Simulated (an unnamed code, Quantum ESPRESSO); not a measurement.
# Band offsets of the BeTe/GaP(110) superlattice, 5 + 5 layers, a = 5.473 Å, part 3 of 7

Aim: valence and conduction offsets of the BeTe/GaP(110) superlattice, 5 + 5 layers, a = 5.473 Å from the line-up of mean potentials.

Quantum ESPRESSO 7.5; plane-wave DFT, LDA, GBRV ultrasoft pseudopotentials; cross-check by the unnamed code with PAW datasets.

So far. Step 3 (SCF with pw.x of bulk BeTe): The run needed 7 iterations to bring the estimated error under 1e-07 Ry.

## 7. Self-consistent run of bulk GaP

System of this step: GaP, zinc blende at a = 5.473 Å. It takes space group F-43m (No. 216, cubic). The conventional cell has a = 5.473 Å, b = 5.473 Å, c = 5.473 Å, α = 90.00°, β = 90.00°, γ = 90.00°. Nearest to Ga lie 4 P at 2.37 Å. P has 4 Ga at 2.37 Å nearest. Farther neighbours are not listed.

Input file b.in:

```
&control
  prefix = 'b'
  outdir = './out'
  pseudo_dir = './pseudo'
  calculation = 'scf'
  tprnfor = .true.
/
&system
  ibrav = 0
  nat = 4
  ntyp = 2
  ecutwfc = 40
  ecutrho = 200
  occupations = 'smearing'
  smearing = 'fd'
  degauss = 0.002
/
&electrons
  conv_thr = 1e-07
  mixing_beta = 0.5
  electron_maxstep = 120
/
ATOMIC_SPECIES
  Ga  69.7230  ga_lda_v1.4.uspp.F.UPF
  P   30.9738  p_lda_v1.5.uspp.F.UPF
CELL_PARAMETERS angstrom
  5.47300000000000 0.00000000000000 0.00000000000000
  0.00000000000000 3.86999541343397 0.00000000000000
  0.00000000000000 0.00000000000000 3.86999541343397
ATOMIC_POSITIONS crystal
  Ga  0.000000000000 0.000000000000 0.000000000000
  P   0.250000000000 0.500000000000 0.000000000000
  Ga  0.500000000000 0.500000000000 0.500000000000
  P   0.750000000000 0.000000000000 0.500000000000
K_POINTS automatic
  6 8 8 0 0 0
```

On the command line:

```
$ OMP_NUM_THREADS=1 mpirun -n 4 pw.x -nk 4 -in b.in > b.out
```

Log:

```text
[banner, memory and clock lines left out]
Program PWSCF v.7.5 starts

          URL

     Found identity + ( -0.5000 -0.5000 -0.5000) symmetry
     This is a supercell, fractional translations are disabled
     Message from routine setup:
     using ibrav=0 with symmetry is DISCOURAGED, use correct ibrav instead

     G-vector sticks info

     bravais-lattice index     =            0
     lattice parameter (alat)  =      10.3425  a.u.
     unit-cell volume          =     553.1500 (a.u.)^3
     number of atoms/cell      =            4
     number of atomic types    =            2
     number of electrons       =        48.00
     number of Kohn-Sham states=           29
     kinetic-energy cutoff     =      40.0000  Ry
     charge density cutoff     =     200.0000  Ry
     scf convergence threshold =      1.0E-07
     mixing beta               =       0.5000
     number of iterations used =            8  plain     mixing
     Exchange-correlation=  SLA  PZ   NOGX NOGC
                           (   1   1   0   0   0   0   0)

     celldm(1)=  10.342471  celldm(2)=   0.000000  celldm(3)=   0.000000
     celldm(4)=   0.000000  celldm(5)=   0.000000  celldm(6)=   0.000000

     crystal axes: (cart. coord. in units of alat)
               a(1) = (   1.000000   0.000000   0.000000 )
               a(2) = (   0.000000   0.707107   0.000000 )
               a(3) = (   0.000000   0.000000   0.707107 )

     reciprocal axes: (cart. coord. in units 2 pi/alat)
               b(1) = (  1.000000  0.000000  0.000000 )
               b(2) = (  0.000000  1.414214  0.000000 )
               b(3) = (  0.000000  0.000000  1.414214 )

     PseudoPot. # 1 for Ga read from file:
     ./pseudo/ga_lda_v1.4.uspp.F.UPF
     Pseudo is Ultrasoft + core correction, Zval = 19.0
     Generated by new atomic code, or converted to UPF format
     Using radial grid of  871 points,  6 beta functions with:
                l(1) =   0
                l(2) =   0
                l(3) =   1
                l(4) =   1
                l(5) =   2
                l(6) =   2
     Q(r) pseudized with  8 coefficients,  rinner =    1.250   1.250   1.250
                                                       1.250   1.250

     PseudoPot. # 2 for P  read from file:
     ./pseudo/p_lda_v1.5.uspp.F.UPF
     Pseudo is Ultrasoft + core correction, Zval =  5.0
     Generated by new atomic code, or converted to UPF format
     Using radial grid of  903 points,  6 beta functions with:
                l(1) =   0
                l(2) =   0
                l(3) =   1
                l(4) =   1
                l(5) =   2
                l(6) =   2
     Q(r) pseudized with  8 coefficients,  rinner =    1.300   1.300   1.300
                                                       1.300   1.300

     atomic species   valence    mass     pseudopotential
     Ga               19.00    69.72300     Ga( 1.00)
     P                 5.00    30.97380     P ( 1.00)

      8 Sym. Ops. (no inversion) found

   Cartesian axes

     site n.     atom                  positions (alat units)
         1        Ga     tau(   1) = (   0.0000000   0.0000000   0.0000000  )
         2        P      tau(   2) = (   0.2500000   0.3535534   0.0000000  )
         3        Ga     tau(   3) = (   0.5000000   0.3535534   0.3535534  )
         4        P      tau(   4) = (   0.7500000   0.0000000   0.3535534  )

     number of k points=    60  Fermi-Dirac smearing, width (Ry)=  0.0020
                       cart. coord. in units 2pi/alat
        k(    1) = (   0.0000000   0.0000000   0.0000000), wk =   0.0052083
        k(    2) = (   0.0000000   0.0000000   0.1767767), wk =   0.0208333
        k(    3) = (   0.0000000   0.0000000   0.3535534), wk =   0.0208333
        k(    4) = (   0.0000000   0.0000000   0.5303301), wk =   0.0208333
        k(    5) = (   0.0000000   0.0000000  -0.7071068), wk =   0.0104167
        k(    6) = (   0.0000000   0.1767767   0.1767767), wk =   0.0208333
        k(    7) = (   0.0000000   0.1767767   0.3535534), wk =   0.0416667
        k(    8) = (   0.0000000   0.1767767   0.5303301), wk =   0.0416667
        k(    9) = (   0.0000000   0.1767767  -0.7071068), wk =   0.0208333
        k(   10) = (   0.0000000   0.3535534   0.3535534), wk =   0.0208333
        k(   11) = (   0.0000000   0.3535534   0.5303301), wk =   0.0416667
        k(   12) = (   0.0000000   0.3535534  -0.7071068), wk =   0.0208333
        k(   13) = (   0.0000000   0.5303301   0.5303301), wk =   0.0208333
        k(   14) = (   0.0000000   0.5303301  -0.7071068), wk =   0.0208333
        k(   15) = (   0.0000000  -0.7071068  -0.7071068), wk =   0.0052083
        k(   16) = (   0.1666667   0.0000000   0.0000000), wk =   0.0104167
        k(   17) = (   0.1666667   0.0000000   0.1767767), wk =   0.0416667
        k(   18) = (   0.1666667   0.0000000   0.3535534), wk =   0.0416667
        k(   19) = (   0.1666667   0.0000000   0.5303301), wk =   0.0416667
        k(   20) = (   0.1666667   0.0000000  -0.7071068), wk =   0.0208333
        k(   21) = (   0.1666667   0.1767767   0.1767767), wk =   0.0416667
        k(   22) = (   0.1666667   0.1767767   0.3535534), wk =   0.0833333
        k(   23) = (   0.1666667   0.1767767   0.5303301), wk =   0.0833333
        k(   24) = (   0.1666667   0.1767767  -0.7071068), wk =   0.0416667
        k(   25) = (   0.1666667   0.3535534   0.3535534), wk =   0.0416667
        k(   26) = (   0.1666667   0.3535534   0.5303301), wk =   0.0833333
        k(   27) = (   0.1666667   0.3535534  -0.7071068), wk =   0.0416667
        k(   28) = (   0.1666667   0.5303301   0.5303301), wk =   0.0416667
        k(   29) = (   0.1666667   0.5303301  -0.7071068), wk =   0.0416667
        k(   30) = (   0.1666667  -0.7071068  -0.7071068), wk =   0.0104167
        k(   31) = (   0.3333333   0.0000000   0.0000000), wk =   0.0104167
        k(   32) = (   0.3333333   0.0000000   0.1767767), wk =   0.0416667
        k(   33) = (   0.3333333   0.0000000   0.3535534), wk =   0.0416667
        k(   34) = (   0.3333333   0.0000000   0.5303301), wk =   0.0416667
        k(   35) = (   0.3333333   0.0000000  -0.7071068), wk =   0.0208333
        k(   36) = (   0.3333333   0.1767767   0.1767767), wk =   0.0416667
        k(   37) = (   0.3333333   0.1767767   0.3535534), wk =   0.0833333
        k(   38) = (   0.3333333   0.1767767   0.5303301), wk =   0.0833333
        k(   39) = (   0.3333333   0.1767767  -0.7071068), wk =   0.0416667
        k(   40) = (   0.3333333   0.3535534   0.3535534), wk =   0.0416667
        k(   41) = (   0.3333333   0.3535534   0.5303301), wk =   0.0833333
[...]
10.4820  10.7258  11.5361  12.5790  12.8032

          k = 0.3333 0.3536 0.5303 (  2359 PWs)   bands (ev):

   -86.3583 -86.3582 -86.3582 -86.3581 -86.3579 -86.3579  -7.3543  -7.3469
    -7.2400  -7.2363  -7.2315  -7.2261  -7.1836  -7.1809  -7.1669  -7.1634
    -3.1910  -2.5422   0.9347   1.7135   3.5875   4.4027   5.4930   5.5463
     9.8513  10.4391  11.7138  12.7019  12.8326

          k = 0.3333 0.3536-0.7071 (  2354 PWs)   bands (ev):

   -86.3582 -86.3582 -86.3581 -86.3580 -86.3579 -86.3579  -7.3546  -7.3545
    -7.2364  -7.2363  -7.2271  -7.2271  -7.1835  -7.1835  -7.1630  -7.1630
    -2.7036  -2.7036   1.0104   1.0104   4.0838   4.0838   5.3763   5.3763
     9.8765   9.8765  12.2891  12.2891  13.5351

          k = 0.3333 0.5303 0.5303 (  2358 PWs)   bands (ev):

   -86.3584 -86.3582 -86.3581 -86.3580 -86.3579 -86.3579  -7.3611  -7.3579
    -7.2332  -7.2305  -7.2199  -7.2182  -7.1898  -7.1878  -7.1641  -7.1617
    -2.7181  -2.2720   0.8131   1.3306   3.3073   3.9460   4.8517   5.1430
     9.6445  10.7289  11.2629  12.6327  12.8214

          k = 0.3333 0.5303-0.7071 (  2362 PWs)   bands (ev):

   -86.3583 -86.3583 -86.3581 -86.3581 -86.3579 -86.3579  -7.3634  -7.3634
    -7.2294  -7.2294  -7.2155  -7.2155  -7.1911  -7.1911  -7.1615  -7.1615
    -2.3081  -2.3081   0.8520   0.8521   3.6644   3.6644   4.7023   4.7023
    10.0775  10.0775  11.7304  11.7304  13.7655

          k = 0.3333-0.7071-0.7071 (  2364 PWs)   bands (ev):

   -86.3583 -86.3583 -86.3582 -86.3582 -86.3579 -86.3579  -7.3673  -7.3673
    -7.2264  -7.2264  -7.2118  -7.2118  -7.1933  -7.1933  -7.1606  -7.1606
    -2.0947  -2.0947   0.6632   0.6632   3.9543   3.9543   4.0625   4.0625
    10.6680  10.6680  10.8235  10.8235  14.7125

          k =-0.5000 0.0000 0.0000 (  2396 PWs)   bands (ev):

   -86.3584 -86.3584 -86.3584 -86.3584 -86.3584 -86.3584  -7.3330  -7.3329
    -7.2395  -7.2395  -7.2395  -7.2395  -7.1889  -7.1889  -7.1627  -7.1627
    -4.0893  -4.0893   3.5831   3.5831   5.6430   5.6430   5.6430   5.6430
     9.3676   9.3676  10.8586  10.8586  13.9262

          k =-0.5000 0.0000 0.1768 (  2378 PWs)   bands (ev):

   -86.3583 -86.3583 -86.3583 -86.3583 -86.3582 -86.3582  -7.3324  -7.3324
    -7.2427  -7.2427  -7.2404  -7.2404  -7.1860  -7.1860  -7.1633  -7.1632
    -3.9766  -3.9766   3.1479   3.1479   5.5161   5.5161   5.7145   5.7145
     9.8453   9.8453  11.1671  11.1671  13.1047

          k =-0.5000 0.0000 0.3536 (  2386 PWs)   bands (ev):

   -86.3584 -86.3584 -86.3584 -86.3584 -86.3581 -86.3581  -7.3350  -7.3350
    -7.2468  -7.2468  -7.2428  -7.2428  -7.1786  -7.1786  -7.1646  -7.1646
    -3.6667  -3.6667   2.1029   2.1029   5.6232   5.6232   5.9002   5.9003
     9.8721   9.8721  11.6111  11.6111  12.8873

          k =-0.5000 0.0000 0.5303 (  2364 PWs)   bands (ev):

   -86.3583 -86.3583 -86.3582 -86.3582 -86.3579 -86.3579  -7.3420  -7.3420
    -7.2469  -7.2469  -7.2452  -7.2452  -7.1701  -7.1701  -7.1657  -7.1657
    -3.2727  -3.2727   1.0983   1.0983   5.9774   5.9774   6.1094   6.1094
     9.1797   9.1797  11.7940  11.7940  12.2152

          k =-0.5000 0.0000-0.7071 (  2340 PWs)   bands (ev):

   -86.3581 -86.3581 -86.3580 -86.3580 -86.3578 -86.3578  -7.3459  -7.3459
    -7.2462  -7.2462  -7.2462  -7.2461  -7.1663  -7.1662  -7.1661  -7.1661
    -3.0664  -3.0664   0.6690   0.6690   6.2047   6.2047   6.2049   6.2049
     8.7751   8.7751  11.9453  11.9453  11.9453

          k =-0.5000 0.1768 0.1768 (  2376 PWs)   bands (ev):

   -86.3583 -86.3583 -86.3583 -86.3582 -86.3582 -86.3582  -7.3324  -7.3323
    -7.2445  -7.2445  -7.2407  -7.2406  -7.1837  -7.1837  -7.1645  -7.1644
    -3.8647  -3.8646   2.9222   2.9222   4.9203   4.9203   6.0485   6.0485
    10.4750  10.4750  11.2126  11.2126  12.6179

          k =-0.5000 0.1768 0.3536 (  2350 PWs)   bands (ev):

   -86.3581 -86.3581 -86.3581 -86.3581 -86.3579 -86.3579  -7.3358  -7.3358
    -7.2456  -7.2455  -7.2417  -7.2417  -7.1775  -7.1775  -7.1669  -7.1669
    -3.5565  -3.5565   2.1004   2.1004   4.7345   4.7345   6.2112   6.2112
    10.3443  10.3444  11.7319  11.7320  12.8086

          k =-0.5000 0.1768 0.5303 (  2358 PWs)   bands (ev):

   -86.3583 -86.3583 -86.3582 -86.3582 -86.3579 -86.3579  -7.3432  -7.3432
    -7.2444  -7.2444  -7.2422  -7.2422  -7.1702  -7.1702  -7.1688  -7.1687
    -3.1644  -3.1643   1.1555   1.1555   5.0412   5.0412   6.1617   6.1618
     9.7837   9.7837  11.8703  11.8704  12.3862

          k =-0.5000 0.1768-0.7071 (  2376 PWs)   bands (ev):

   -86.3583 -86.3583 -86.3583 -86.3583 -86.3579 -86.3579  -7.3471  -7.3471
    -7.2447  -7.2447  -7.2413  -7.2413  -7.1698  -7.1698  -7.1664  -7.1664
    -2.9589  -2.9589   0.7376   0.7376   5.3276   5.3277   5.9932   5.9932
     9.5994   9.5994  11.6611  11.6612  12.4247

          k =-0.5000 0.3536 0.3536 (  2342 PWs)   bands (ev):

   -86.3581 -86.3581 -86.3581 -86.3580 -86.3579 -86.3578  -7.3406  -7.3406
    -7.2424  -7.2424  -7.2376  -7.2376  -7.1746  -7.1746  -7.1716  -7.1715
    -3.2527  -3.2527   1.8712   1.8712   3.9234   3.9234   6.1205   6.1205
    10.3256  10.3256  12.8508  12.8509  13.0515

          k =-0.5000 0.3536 0.5303 (  2340 PWs)   bands (ev):

   -86.3581 -86.3581 -86.3580 -86.3580 -86.3578 -86.3578  -7.3483  -7.3483
    -7.2409  -7.2409  -7.2313  -7.2313  -7.1768  -7.1768  -7.1688  -7.1688
    -2.8647  -2.8647   1.2303   1.2303   3.9148   3.9148   5.7038   5.7038
    10.3522  10.3522  12.1045  12.1045  13.4055

          k =-0.5000 0.3536-0.7071 (  2352 PWs)   bands (ev):

   -86.3582 -86.3582 -86.3580 -86.3580 -86.3579 -86.3579  -7.3520  -7.3520
    -7.2406  -7.2406  -7.2286  -7.2286  -7.1783  -7.1782  -7.1663  -7.1663
    -2.6608  -2.6607   0.8708   0.8708   4.1159   4.1159   5.3900   5.3900
    10.6088  10.6088  11.4890  11.4890  13.6327

          k =-0.5000 0.5303 0.5303 (  2368 PWs)   bands (ev):

   -86.3582 -86.3582 -86.3582 -86.3581 -86.3581 -86.3580  -7.3554  -7.3554
    -7.2374  -7.2374  -7.2202  -7.2202  -7.1835  -7.1835  -7.1669  -7.1669
    -2.4799  -2.4799   1.0531   1.0532   3.4570   3.4570   5.0058   5.0058
    10.7957  10.7957  12.6496  12.6502  12.7605

          k =-0.5000 0.5303-0.7071 (  2364 PWs)   bands (ev):

   -86.3584 -86.3584 -86.3581 -86.3580 -86.3579 -86.3579  -7.3587  -7.3587
    -7.2359  -7.2359  -7.2162  -7.2162  -7.1858  -7.1858  -7.1656  -7.1656
    -2.2762  -2.2762   0.8436   0.8436   3.5421   3.5421   4.5729   4.5729
    11.2912  11.2912  11.9332  11.9332  13.2351

          k =-0.5000-0.7071-0.7071 (  2352 PWs)   bands (ev):

   -86.3582 -86.3582 -86.3580 -86.3580 -86.3579 -86.3579  -7.3618  -7.3618
    -7.2336  -7.2336  -7.2121  -7.2121  -7.1882  -7.1882  -7.1648  -7.1648
    -2.0714  -2.0714   0.7184   0.7184   3.7547   3.7547   3.9031   3.9031
    11.9012  11.9012  12.0196  12.0196  13.2391

     the Fermi energy is     8.1280 ev

!    total energy              =    -861.18388073 Ry
     estimated scf accuracy    <          4.5E-09 Ry
     smearing contrib. (-TS)   =      -0.00000000 Ry
     internal energy E=F+TS    =    -861.18388073 Ry

     The total energy is F=E-TS. E is the sum of the following terms:
     one-electron contribution =    -795.90382061 Ry
     hartree contribution      =     413.75990365 Ry
     xc contribution           =    -107.34453815 Ry
     ewald contribution        =    -371.69542561 Ry

     convergence has been achieved in  10 iterations

     Forces acting on atoms (cartesian axes, Ry/au):

     atom    1 type  1   force =     0.00000000    0.00000000    0.00000000
     atom    2 type  2   force =    -0.00000031    0.00000000    0.00000000
     atom    3 type  1   force =     0.00000000    0.00000000    0.00000000
     atom    4 type  2   force =     0.00000031    0.00000000    0.00000000

     Total force =     0.000000     Total SCF correction =     0.000015
     SCF correction compared to forces is large: reduce conv_thr to get better values

     XML data file, charge density, pseudopotentials, collected wavefunctions

```

Read from the output:

| Item | Value |
| --- | --- |
| free energy | -11717.0036 eV |
| Fermi energy | 8.128 eV |

(Part 3 of 7 ends here.)

[Logs are printed without paths, hosts, clocks, repeated set-up lines and the standing remarks that a program may print on its own settings, such as how far it seeks lower states.]

[Hosts, paths, dates, database ids (printed as entryN), source tags and the programs' standing remarks are cut or masked in the printed files.]

[Maps of the electrostatic potential energy from the unnamed code leave out the sawtooth potential of an applied field or a dipole correction, so their vacuum need not be flat; planar profiles and work functions include it.]
